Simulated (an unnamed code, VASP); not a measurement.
# Cu in VASP and in the unnamed code

```xyz
1
Lattice="2.2885 0.0000 0.0000 0.0000 2.2885 0.0000 0.0000 0.0000 2.2885" Properties=species:S:1:pos:R:3 pbc="T T T"
Cu    0.0000    0.0000    0.0000
```

Alike in both runs: task relaxation of cell and atoms; functional PBE; k mesh 8 × 8 × 8; occupations gaussian, width 0.1 eV; no spin polarisation.

|  | VASP | unnamed code |
| --- | --- | --- |
| version | VASP 6.6.1 | unnamed code |
| potentials or method | VASP PAW PBE potentials, release 64 (Cu) | scalar-relativistic, plane waves, PAW |
| plane-wave cutoff (eV) | 600 | 420 |
| valence electrons in the cell | 11 | 19 |

|  | VASP | unnamed code | unnamed code less VASP |
| --- | --- | --- | --- |
| gap on the k mesh at the Fermi level, each at its own relaxed structure (eV) | none | none | - |
| relaxed volume (Å³/atom) | 14.02 | 13.98 | -0.047 |
| relaxed cell length with the largest relative difference (Å) | 2.412 | 2.409 | -0.0027 |
| energy change over the relaxation (meV/atom) | -126 | -120 | +6.0 |

A gap of «none» marks a metal or a gap that the smearing closes. The two sets of potentials don't hold the same shells in valence.

Caveats: the volume moved by over 15 % (VASP).
